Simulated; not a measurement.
This is a relaxation of cell and atoms with a plane-wave code on In2AsN, ordered on the wurtzite lattice (P3m1) with 8 atoms a cell; the level of theory is r2SCAN. It starts from the PBE minimum.

```yaml
crystal:
  lattice:
    - [3.9525248042, 0.0, 0.0]
    - [-1.9762624021, 3.4229868896, 0.0]
    - [0.0, 0.0, 13.1235755001]
  atoms:
    - { symbol: "N", position: [0.6666666667, 0.3333333333, -0.0205213705] }
    - { symbol: As, position: [0.6666666667, 0.3333333333, 0.5163159326] }
    - { symbol: "N", position: [0.3333333333, 0.6666666667, 0.7742950292] }
    - { symbol: As, position: [0.3333333333, 0.6666666667, 0.2253665504] }
    - { symbol: In, position: [0.6666666667, 0.3333333333, 0.8134991688] }
    - { symbol: In, position: [0.6666666667, 0.3333333333, 0.3150916926] }
    - { symbol: In, position: [0.3333333333, 0.6666666667, 0.6072754227] }
    - { symbol: In, position: [0.3333333333, 0.6666666667, 0.0186775742] }
kpoints:
  mp_grid: { grid: [6, 6, 2] }
hamiltonian:
  xc: r2scan
scf:
  occupations: { method: fermi_dirac, width: 0.02 }
relax:
  f_tol: 0.005
  cell: {}
```

The trajectory has 6 recorded frames, each with fractional positions and then forces in eV/Å along x, y and z. Some frames, the last among them, repeat a geometry solved again on a basis re-selected at its cell; pressure is positive in compression.

Step 1: energy 0.0 meV/atom from step 1, largest force component 0.172 eV/Å, pressure -2.72 GPa; a = 3.953 Å, b = 3.953 Å, c = 13.124 Å, α = 90.00°, β = 90.00°, γ = 120.00°
```
N  0.6667 0.3333 0.9795     0.000   0.000  -0.154
As 0.6667 0.3333 0.5163     0.000   0.000   0.172
N  0.3333 0.6667 0.7743     0.000   0.000  -0.041
As 0.3333 0.6667 0.2254     0.000   0.000   0.112
In 0.6667 0.3333 0.8135     0.000   0.000   0.139
In 0.6667 0.3333 0.3151     0.000   0.000  -0.140
In 0.3333 0.6667 0.6073     0.000   0.000  -0.142
In 0.3333 0.6667 0.0187     0.000   0.000   0.053
```

Step 2: energy -5.1 meV/atom from step 1, largest force component 0.124 eV/Å, pressure +1.56 GPa; a = 3.897 Å, b = 3.897 Å, c = 12.810 Å, α = 90.00°, β = 90.00°, γ = 120.00°
```
N  0.6667 0.3333 0.9810     0.000   0.000  -0.046
As 0.6667 0.3333 0.5162     0.000   0.000  -0.076
N  0.3333 0.6667 0.7751     0.000   0.000   0.004
As 0.3333 0.6667 0.2249     0.000   0.000   0.060
In 0.6667 0.3333 0.8133     0.000   0.000   0.036
In 0.6667 0.3333 0.3140     0.000   0.000   0.049
In 0.3333 0.6667 0.6056     0.000   0.000   0.098
In 0.3333 0.6667 0.0198     0.000   0.000  -0.124
```

Problem. How does the relaxation go on, and where does it end?

Solution.
Step 3: energy -7.1 meV/atom from step 1, largest force component 0.027 eV/Å, pressure -0.10 GPa; a = 3.916 Å, b = 3.916 Å, c = 12.933 Å, α = 90.00°, β = 90.00°, γ = 120.00°
```
N  0.6667 0.3333 0.9798     0.000   0.000  -0.017
As 0.6667 0.3333 0.5165     0.000   0.000   0.012
N  0.3333 0.6667 0.7748     0.000   0.000   0.007
As 0.3333 0.6667 0.2256     0.000   0.000  -0.023
In 0.6667 0.3333 0.8132     0.000   0.000   0.025
In 0.6667 0.3333 0.3147     0.000   0.000  -0.010
In 0.3333 0.6667 0.6064     0.000   0.000  -0.022
In 0.3333 0.6667 0.0190     0.000   0.000   0.027
```

Step 4: energy -7.1 meV/atom from step 1, largest force component 0.017 eV/Å, pressure -0.01 GPa; a = 3.916 Å, b = 3.916 Å, c = 12.917 Å, α = 90.00°, β = 90.00°, γ = 120.00°
```
N  0.6667 0.3333 0.9800     0.000   0.000  -0.017
As 0.6667 0.3333 0.5165     0.000   0.000   0.000
N  0.3333 0.6667 0.7749     0.000   0.000   0.004
As 0.3333 0.6667 0.2254     0.000   0.000   0.001
In 0.6667 0.3333 0.8134     0.000   0.000   0.007
In 0.6667 0.3333 0.3145     0.000   0.000  -0.001
In 0.3333 0.6667 0.6063     0.000   0.000  -0.001
In 0.3333 0.6667 0.0191     0.000   0.000   0.006
```

Step 5: energy -7.1 meV/atom from step 1, largest force component 0.004 eV/Å, pressure 0.00 GPa; a = 3.916 Å, b = 3.916 Å, c = 12.915 Å, α = 90.00°, β = 90.00°, γ = 120.00°
```
N  0.6667 0.3333 0.9799     0.000   0.000   0.001
As 0.6667 0.3333 0.5165     0.000   0.000  -0.001
N  0.3333 0.6667 0.7749     0.000   0.000  -0.002
As 0.3333 0.6667 0.2255     0.000   0.000   0.001
In 0.6667 0.3333 0.8134     0.000   0.000   0.003
In 0.6667 0.3333 0.3145     0.000   0.000   0.000
In 0.3333 0.6667 0.6063     0.000   0.000   0.002
In 0.3333 0.6667 0.0191     0.000   0.000  -0.004
```

Step 6: energy -7.0 meV/atom from step 1, largest force component 0.004 eV/Å, pressure -0.01 GPa; a = 3.916 Å, b = 3.916 Å, c = 12.915 Å, α = 90.00°, β = 90.00°, γ = 120.00°
```
N  0.6667 0.3333 0.9799     0.000   0.000   0.001
As 0.6667 0.3333 0.5165     0.000   0.000  -0.001
N  0.3333 0.6667 0.7749     0.000   0.000  -0.002
As 0.3333 0.6667 0.2255     0.000   0.000   0.001
In 0.6667 0.3333 0.8134     0.000   0.000   0.003
In 0.6667 0.3333 0.3145     0.000   0.000   0.000
In 0.3333 0.6667 0.6063     0.000   0.000   0.002
In 0.3333 0.6667 0.0191     0.000   0.000  -0.004
```

The walk took 5 steps, besides SCFs solved again on a fresh basis, and changed the volume by -3.4 %. The last SCF, on a fresh basis, lies 7.0 meV an atom below the first. Final cell: the symmetry is P3m1 (No. 156, trigonal); conventional cell a = 3.916 Å, c = 12.915 Å, 21.44 Å³ an atom. Around N lie 4 In at 2.15–2.32 Å; around As lie 4 In at 2.54–2.61 Å; around N lie 4 In at 2.18–2.32 Å; around As lie 4 In at 2.54–2.66 Å; around In lie 4 N at 2.15–2.32 Å; around In lie 4 As at 2.54–2.61 Å; around In lie 1 N at 2.18 Å and 3 As at 2.54 Å; around In lie 3 N at 2.32 Å and 1 As at 2.66 Å.

Command: `dft run input.yaml --threads 4 --pin off --max-ram 6451MiB --backend cpu --events-out ev --progress --plain --runs-dir out`. Wall time 41 s on 4 threads of Arm Neoverse V1 (shared host); peak host memory 0.92 GiB.

The calculation is spin-unpolarised, and the structure need not be a phase that has been made.
